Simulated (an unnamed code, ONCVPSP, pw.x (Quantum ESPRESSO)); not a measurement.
pw.x on bcc La: one setting changed

Potential: optimised norm-conserving Vanderbilt (ONCV), ONCVPSP 4.0.1.1 (patched build), PBEsol; core [Kr] 4d10, reference 5s2 5p6 5d1 6s2; waves: 5s+6s: rc 2.60 bohr, ncon 3, nbas 7, qcut 6 1/bohr, 2 projectors; 5p: rc 2.50 bohr, ncon 3, nbas 6, qcut 6 1/bohr, 2 projectors, debl 1.9 Ha; 5d: rc 3.40 bohr, ncon 5, nbas 10, qcut 3.9 1/bohr, 2 projectors, debl 0.6 Ha; f scattering state at 0.06 Ha: rc 2.70 bohr, ncon 3, nbas 6, qcut 4 1/bohr, 2 projectors, debl 2.6 Ha; local part: polynomial inside 2.05 bohr (lpopt 2, dvloc0 3 Ha); core correction: Teter function, fcfact 3.5, rcfact 1.6. In the f channel the program set the typed energies aside and used -0.161, 2.439 Ha.

The reference run (k-mesh 11³, cutoffs 50/200 Ry, Fermi–Dirac 0.01 Ry, mixing_beta 0.4, conv_thr 1e-9, no spin) gives 0.43 GPa at 34.935 Å³/atom, where all-electron LAPW gives 0.10 GPa. This run, with its own iteration cap, changes smearing to box, a wrong or extreme entry chosen on purpose.

```
&control
  calculation='scf', prefix='x', pseudo_dir='./', outdir='./tmp', tstress=.true., disk_io='none'
/
&system
  ibrav=0, nat=1, ntyp=1, ecutwfc=50, ecutrho=200, nbnd=13,
  occupations='smearing', smearing='box', degauss=0.01
/
&electrons
  conv_thr=1e-09, mixing_beta=0.4, electron_maxstep=70
/
ATOMIC_SPECIES
La 1.0 La.UPF
CELL_PARAMETERS angstrom
  -2.05936622 2.05936622 2.05936622
  2.05936622 -2.05936622 2.05936622
  2.05936622 2.05936622 -2.05936622
ATOMIC_POSITIONS crystal
La 0.0000 0.0000 0.0000
K_POINTS automatic
11 11 11 0 0 0
```

```bash
pw.x < La.scf.in > La.scf.out
```

Q: How does the run end?

A: It stops with "set_occupations: smearing box unknown".

```
Error in routine  set_occupations (1):
      smearing box unknown
```

One of the runs behind this, made with ONCVPSP, took 8.5 s (wall time) on one thread of Arm Neoverse N1. Command: `oncvpsp.x < La.dat > La.out`. The host was shared with other jobs, which can slow a run. Quantum ESPRESSO was version 7.5.
